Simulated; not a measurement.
## P started on a Ge site in diamond Ge, 64 atoms, charge 0

All numbers come from an electronic-structure code (PAW, plane waves, no spin–orbit coupling) at the single k point (¼, ¼, ¼) without its symmetry partners. The atoms were relaxed with PBEsol in a fixed cell; other functionals are single points on those atoms unless said otherwise. The valence top and gap of the host come from its small cell on a dense mesh, with the band extrema sought between the mesh points, lined up by the mean potential, PBEsol gap 0.00 eV, r²SCAN gap 0.35 eV.

Cell: a = 11.351 Å, b = 11.351 Å, c = 11.351 Å, α = 90.00°, β = 90.00°, γ = 90.00°.

Nearest atoms after relaxation, from the placed atom (for vacancies from the middle of the vacant sites): Ge at 2.42 Å, Ge at 2.42 Å, Ge at 2.42 Å, Ge at 2.43 Å.

Chemical potentials μ are those of reference phases of the elements at zero temperature by the same functional (the usual solids, diamond for C, grey Sn, and the molecules H2, N2, O2, F2, Cl2, Br2 and S8).

```tsv
functional	E(defect) − E(host) − Σ nμ + q·E_VBM (eV)	monopole (eV)	alignment (eV)	formation energy at E_F = VBM (eV)	moment (μB)	wall time, shared host
PBEsol	0.33	0.00	0.00	0.33	0.8	12 s on NVIDIA GB300 (relaxation)
r²SCAN	0.52	0.00	0.00	0.52	1.0	15 s on NVIDIA GB300
```

r²SCAN one-electron levels near the gap (the ten most localised at most), from the host's valence top:

```
level (eV)  spin  filling  atoms sharing it  element of the atom with most weight
      0.35    up     1.00              52.6                                spread
      0.47  down     0.00              57.8                                spread
```

One k point and a cell of this size can leave errors of several tenths of an eV in such numbers.
